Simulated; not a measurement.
Here is an unrelaxed guess for Mg₃CdSe₄.

Space group Pm-3m (No. 221). a = 5.729 Å, b = 5.729 Å, c = 5.729 Å, α = 90.00°, β = 90.00°, γ = 90.00°
```
atom  site  symmetry       x       y       z
  Mg    3d    4/mm.m  0.5000  0.0000  0.0000
  Cd    1b      m-3m  0.5000  0.5000  0.5000
  Se    3c    4/mm.m  0.0000  0.5000  0.5000
  Se    1a      m-3m  0.0000  0.0000  0.0000
```

Level of theory: DFT PBE, scalar-relativistic, plane waves, PAW. Cutoff 420 eV; k points 4×4×4 on the computed 8-atom cell (Γ-centred); Gaussian smearing, width 0.10 eV; no spin polarisation.

Formation energies are uncorrected and refer to the elements' standard structures at the same level.

**Question.** How far from equilibrium is it?

**Answer.** The pressure is -4.1 GPa (it wants to contract), the largest force is 0.00 eV/Å (symmetry fixes the atoms), and the energy is −1.01 eV/atom against the elements. The shortest distance is 2.86 Å.

**Question.** How much does it gain on relaxing, and where does it end?

**Answer.** Relaxing gains under 0.1 eV/atom (the start's value is from the coarse mesh, so the gain is rough) in 7 ionic steps and ends at −1.04 eV/atom on the finer mesh. The symmetry stays Pm-3m (No. 221). The volume per atom shrinks by 7.6 %, from 23.5 to 21.7 Å³. The shortest distance goes from 2.86 Å (Cd–Se and Mg–Se) to 2.79 Å (Cd–Se and Mg–Se). Conventional cell: a = 5.581 Å. Mg is surrounded by 6 Se at 2.79 Å; Cd is surrounded by 6 Se at 2.79 Å; Se on a site of symmetry 4/mmm has 2 Cd at 2.79 Å and 4 Mg at 2.79 Å; 1 more site not described.

The last run used an 8×8×8 mesh for its 8-atom cell and Gaussian smearing of 0.10 eV. The reference form of Se is held partly by dispersion forces, which this level lacks. The relaxation can't lower the symmetry of the start. A structure relaxed within its symmetry needn't be a true minimum. Another cell of Mg3CdSe4 relaxed alike, in P-4m2, lies 61 meV/atom lower, so this cell isn't the stable form at this level.

Wall-clock times with 8 atoms in the input, where recorded: PBE single point, 3.9 s; PBE cell relaxation (3 runs), 21 to 85 s each. They ran on one thread of Intel Xeon 6975P-C (Granite Rapids). Launch command: `dft run input.yaml --threads 1 --pin off --max-ram 2560MiB --backend cpu --events-out ev --progress --plain --runs-dir out`. The times give a sense of scale, and aren't a controlled comparison. The hosts were shared, so the times are rough. The program was a development build.
